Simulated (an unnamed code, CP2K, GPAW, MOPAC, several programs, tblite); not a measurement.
# What each method gives for Hg2SO (ordering on zincblende)

An ordered 4-atom cell of Hg2SO on the zincblende lattice (R3m), relaxed with r2SCAN in the unnamed code, was computed with several methods. It is trigonal, R3m (No. 160); a = 3.907 Å, c = 19.586 Å in the conventional setting, 21.58 Å³ an atom. O has 4 Hg at 2.21–2.35 Å; S has 4 Hg at 2.52–2.53 Å; Hg has 3 O at 2.35 Å and 1 S at 2.52 Å; Hg has 1 O at 2.21 Å and 3 S at 2.53 Å. Spin-unpolarised throughout. Whether this structure exists isn't addressed.

```xyz
4
Lattice="1.9536 1.1279 6.5287 -1.9536 1.1279 6.5287 0.0000 -2.2559 6.5287" Properties=species:S:1:pos:R:3 pbc="T T T"
O     0.0000    0.0000    0.0004
S     0.0000    0.0000    9.8790
Hg    0.0000    0.0000   12.3948
Hg    0.0000    0.0000    2.2083
```

Gaps and times are for a single point on this cell; volume and bulk modulus come from each method's own relaxation or energy curve at fixed shape, which is too stiff where a cell has free coordinates or axes. Times are rough, from shared hosts (Arm Neoverse N1), and each method has its own mesh and cell size. A double dagger marks a value from a curve with shape and coordinates held. PM6 (MOPAC), PM7 (MOPAC), GFN1-xTB (tblite), GFN2-xTB (tblite) treat a cluster of cells at its zone centre, which samples few k points: where these miss a band edge, the gap comes out too large for that reason alone. Gaps from k meshes are read at a limited set of points (mesh, symmetry points, PBE's band edges), so each method's own least gap may be somewhat smaller. xTB and the PM methods were fitted mostly to molecules, and can miss a solid's gap by electronvolts. Minimal bases can be far off for gaps. d marks a direct gap, i an indirect one (no mark: not told apart), a dash a value that wasn't computed or didn't pass its checks.

```json
{"method": "light PBE (260 eV and a coarse mesh)", "kind": "light plane-wave", "gap (eV)": "overlap 0.04", "own volume (Å³/atom)": "–", "bulk modulus (GPa)": "–", "atoms computed": "4", "processor time": "4.9 s"}
{"method": "GFN1-xTB (tblite)", "kind": "tight binding", "gap (eV)": "0", "own volume (Å³/atom)": "19.65‡", "bulk modulus (GPa)": "51‡", "atoms computed": "108", "processor time": "–"}
{"method": "GFN2-xTB (tblite)", "kind": "tight binding", "gap (eV)": "0", "own volume (Å³/atom)": "–", "bulk modulus (GPa)": "–", "atoms computed": "108", "processor time": "–"}
{"method": "PM6 (MOPAC)", "kind": "semi-empirical", "gap (eV)": "5.44", "own volume (Å³/atom)": "–", "bulk modulus (GPa)": "–", "atoms computed": "108", "processor time": "–"}
{"method": "PM7 (MOPAC)", "kind": "semi-empirical", "gap (eV)": "3.57", "own volume (Å³/atom)": "–", "bulk modulus (GPa)": "–", "atoms computed": "108", "processor time": "–"}
{"method": "PBE", "kind": "semilocal", "gap (eV)": "overlap 0.04", "own volume (Å³/atom)": "22.47", "bulk modulus (GPa)": "62‡", "atoms computed": "4", "processor time": "31 s"}
{"method": "PBE/single zeta (GPAW)", "kind": "small basis", "gap (eV)": "0.43 i", "own volume (Å³/atom)": "–", "bulk modulus (GPa)": "–", "atoms computed": "4", "processor time": "–"}
{"method": "PBE/SZV (CP2K)", "kind": "small basis", "gap (eV)": "overlap 0.08", "own volume (Å³/atom)": "22.98‡", "bulk modulus (GPa)": "74‡", "atoms computed": "4", "processor time": "–"}
{"method": "r2SCAN", "kind": "semilocal", "gap (eV)": "overlap 0.04", "own volume (Å³/atom)": "21.58", "bulk modulus (GPa)": "74‡", "atoms computed": "4", "processor time": "84 s"}
{"method": "PBE/DZVP (CP2K)", "kind": "small basis", "gap (eV)": "overlap 0.04", "own volume (Å³/atom)": "22.71‡", "bulk modulus (GPa)": "61‡", "atoms computed": "4", "processor time": "–"}
```

Volumes against r2SCAN's: PBE +4.1 %.

With PBE and r2SCAN the bands overlap or touch, or nearly. Semilocal functionals can close a real gap, so this doesn't show a metal; small gaps of other methods may in turn close between the points read or with spin-orbit coupling, and the solid may be a semimetal.

Spin-orbit coupling is left out; in compounds of Pb, Bi, Tl or Hg it can lower a gap by up to about 1 eV, split its edges or invert the bands.
